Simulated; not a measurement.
System: NiF2, 6 atoms in the cell.

These are results of a development build, HSE06, plane waves, PAW datasets (generated soft set 1), not measurements.

Cutoff 420 eV; exchange singularity: Wigner-Seitz; k-mesh 2×2×3 Γ-centred; fixed occupations; starting moments Ni1 2, Ni2 -2 μB.

```yaml
crystal:
  lattice:
    - [4.65000, 0.00000, 0.00000]
    - [0.00000, 4.65000, 0.00000]
    - [0.00000, 0.00000, 3.08400]
  atoms:
    - { symbol: Ni, position: [0.00000, 0.00000, 0.00000] }
    - { symbol: Ni, position: [0.50000, 0.50000, 0.50000] }
    - { symbol: F, position: [0.30400, 0.30400, 0.00000] }
    - { symbol: F, position: [0.69600, 0.69600, 0.00000] }
    - { symbol: F, position: [0.80400, 0.19600, 0.50000] }
    - { symbol: F, position: [0.19600, 0.80400, 0.50000] }
```
Lattice in Å, positions in fractions of it.

Task: What pressure does the calculation give?

Result: The pressure is 1.58 GPa, so at these settings the cell is compressed and would expand.

Task: Which atom feels the largest force? Give all forces.

Result: F3 and F4 and F5 and F6, 0.026 eV/Å each.

```json
{"atom": "Ni1", "Fx (eV/Å)": "0.000", "Fy (eV/Å)": "0.000", "Fz (eV/Å)": "0.000", "moment (μB)": "1.76"}
{"atom": "Ni2", "Fx (eV/Å)": "0.000", "Fy (eV/Å)": "0.000", "Fz (eV/Å)": "0.000", "moment (μB)": "-1.76"}
{"atom": "F3", "Fx (eV/Å)": "-0.018", "Fy (eV/Å)": "-0.018", "Fz (eV/Å)": "0.000", "moment (μB)": "-0.03"}
{"atom": "F4", "Fx (eV/Å)": "0.018", "Fy (eV/Å)": "0.018", "Fz (eV/Å)": "0.000", "moment (μB)": "-0.03"}
{"atom": "F5", "Fx (eV/Å)": "-0.018", "Fy (eV/Å)": "0.018", "Fz (eV/Å)": "0.000", "moment (μB)": "0.03"}
{"atom": "F6", "Fx (eV/Å)": "0.018", "Fy (eV/Å)": "-0.018", "Fz (eV/Å)": "0.000", "moment (μB)": "0.03"}
```
Site moments are counted near each atom and needn't add up to the net moment.

Task: Metal or insulator on this mesh?

Result: Gapped, with 5.99 eV between the highest filled and lowest empty level on the mesh.

The stress includes the program's correction for the finite plane-wave basis.

The k-mesh is coarse, so these values belong to this mesh and can lie far from the converged ones. A gap read on the mesh is an upper bound of this method's gap, since the mesh can miss a band edge. With open shells the self-consistent state may not be the lowest one.
